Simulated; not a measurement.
Relaxing terbium (fcc)

These are results of an electronic-structure code, DFT, PBEsol, plane waves (420 eV) with PAW, scalar-relativistic, not measurements. The PAW files were generated under PBE, with cores re-solved for the functional.

k-point mesh 9×9×6, Fermi-Dirac smearing 0.05 eV, starting moments 6.00, -6.00 μB. Cell and atoms relax.

Starting structure:

```yaml
crystal:
  lattice:
    - [3.5624575463, 0.0, 0.0]
    - [0.0, 3.5624575463, 0.0]
    - [0.0, 0.0, 5.0380757774]
  atoms:
    - { symbol: Tb, position: [0.0, 0.0, 0.0], spin: 6.0 }
    - { symbol: Tb, position: [0.5, 0.5, 0.5], spin: -6.0 }
hamiltonian:
  xc: pbesol
  pseudopotentials:
    kind: paw
    paw:
      Tb: "pseudopotentials/Tb.paw"
basis:
  ecutwfc: 420
  fft_grid_basis: typed
kpoints:
  mp_grid: { grid: [9, 9, 6], shift: [0, 0, 0] }
magnetization:
  spin_polarized: true
scf:
  occupations: { method: fermi_dirac, width: 0.05 }
relax:
  max_steps: 60
  f_tol: 0.01
  cell: {}
```

What cell does the relaxation end in?

I4/mmm (spin ignored) with a = 3.406 Å, c = 4.944 Å (c/a = 1.451); 28.69 Å³ per atom against 31.97 at the start (-10.3 %).

How much energy does the relaxation gain?

34.0 meV per atom.

Which magnetic state does it end in?

antiferromagnetic, largest moment 6.02 μB in the atomic sphere; moments 6.02, -6.02 μB.

With an open f shell the SCF can settle in more than one state.

Time and hardware: the PBEsol relaxation behind this (2 atoms in its input) took 51 s on 4 threads of Intel Xeon at 2.5 GHz (Skylake/Cascade Lake), with a peak memory of 0.52 GiB. The command was `dft run input.yaml --threads 4 --pin off --max-ram 8192MiB --backend cpu --events-out ev --progress --plain --runs-dir out`. The host was shared, so the time is rough. The program was a development build.
